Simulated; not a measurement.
CaC2-type SrC₂

The computed numbers are results of PBE, scalar-relativistic (no spin polarisation) in a plane-wave PAW code at 420 eV, 12×12×12 k-mesh, Gaussian smearing of 0.05 eV. The datasets are the program's generated set soft_2.

```
CELL_PARAMETERS angstrom
-2.06165 2.06165 3.40252
2.06165 -2.06165 3.40252
2.06165 2.06165 -3.40252
ATOMIC_POSITIONS crystal
Sr 0.00000 0.00000 0.00000
C 0.40734 0.40734 0.00000
C 0.59266 0.59266 0.00000
```

The start was a prototype's sites filled with these elements; the Crystallography Open Database holds the compound in this structure.

The cell is relaxed to zero pressure at this level.

Elastic constants come from the stress of slightly strained cells with relaxed atoms, in GPa, Voigt order xx, yy, zz, yz, xz, xy in the Cartesian frame of the vectors above.

(1) Give the elastic tensor.

Answer:

(1) 
```
 81.6  25.9  16.4   0.0   0.0   0.0
 25.9  81.6  16.4   0.0   0.0   0.0
 16.4  16.4 174.5   0.0   0.0   0.0
  0.0   0.0   0.0  -3.6   0.0   0.0
  0.0   0.0   0.0   0.0  -3.6   0.0
  0.0   0.0   0.0   0.0   0.0  34.3
```

Problem. Is the crystal mechanically stable, and what are its polycrystalline moduli?

Solution. Unstable: the tensor has an eigenvalue of -3.6 GPa, so some strain lowers the energy and averaged moduli mean nothing. This holds for the static lattice at 0 K; thermal motion can hold such a phase at higher temperature.

It ran for 6.2 min on 2 threads of AMD EPYC 7R43 64-Core Processor (Zen 3) (shared host), peak memory 0.68 GiB.

